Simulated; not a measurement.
**CsBr: computed DOS**

```
Cs Br
1.0
     0.00000    4.09707    4.09707
     4.09707    0.00000    4.09707
     4.09707    4.09707    0.00000
Cs Br
1 1
Direct
  0.00000 0.00000 0.00000
  0.25000 0.25000 0.25000
```

Conventional cell: a = 8.194 Å, b = 8.194 Å, c = 8.194 Å, α = 90.00°, β = 90.00°, γ = 90.00°. Around Cs (atom 1) lie 4 Br at 3.55 Å. Br (atom 2) is surrounded by 4 Cs at 3.55 Å.

The cell was built from the zincblende type and relaxed in the same program, and has space group F-43m; it needn't be a known or the stable phase.

No spin–orbit coupling, which matters for the heavy atoms here.

Computed with DFT, PBE, all-electron LAPW, scalar-relativistic.

Numerical set-up: a Γ-centred 11×11×11 k mesh, Fermi–Dirac smearing of 0.08 eV, basis error target 0.25 meV/atom, no spin polarisation.

Q: Which of the resolved shells contributes most in the top eV of the valence band?

A: Br 4p, with 96 % of all states there; Cs 6s follows with 2 %.

Q: Tabulate the density of states.

A: States per eV and cell, averaged over 0.4 eV, from -6.6 to 6.8 eV, with energies (bin centres) from the valence-band top; empty bins are left out. The partial columns, the largest 4 alone, are projections on Löwdin-orthogonalised atomic shells (those that the program's projection atoms carry: the occupied ones and, for some elements, an empty d or f shell; other empty shells have no column), summed over atoms of an element. Weights on diffuse s and p shells depend on that basis and aren't pure angular character.
| E (eV) | total | Cs 5p | Br 4p | Cs 6s | Br 4s |
| --- | --- | --- | --- | --- | --- |
| -6.5 | 15.00 | 14.75 | 0.19 | 0.01 | 0.05 |
| -0.5 | 0.70 | 0.00 | 0.64 | 0.05 | 0.00 |
| -0.1 | 14.30 | 0.19 | 13.70 | 0.24 | 0.00 |
| 3.9 | 0.02 | 0.00 | 0.00 | 0.02 | 0.00 |
| 4.3 | 0.21 | 0.00 | 0.01 | 0.18 | 0.02 |
| 4.7 | 0.41 | 0.00 | 0.02 | 0.35 | 0.03 |
| 5.1 | 0.71 | 0.01 | 0.04 | 0.58 | 0.03 |
| 5.5 | 3.59 | 0.01 | 0.09 | 1.33 | 0.04 |
| 5.9 | 1.87 | 0.00 | 0.03 | 0.22 | 0.00 |
| 6.3 | 2.47 | 0.00 | 0.01 | 0.14 | 0.00 |
| 6.7 | 1.69 | 0.00 | 0.01 | 0.06 | 0.00 |

The run behind this (2 atoms in its input) took 49 s on one thread (processor not recorded). The program was a development build.
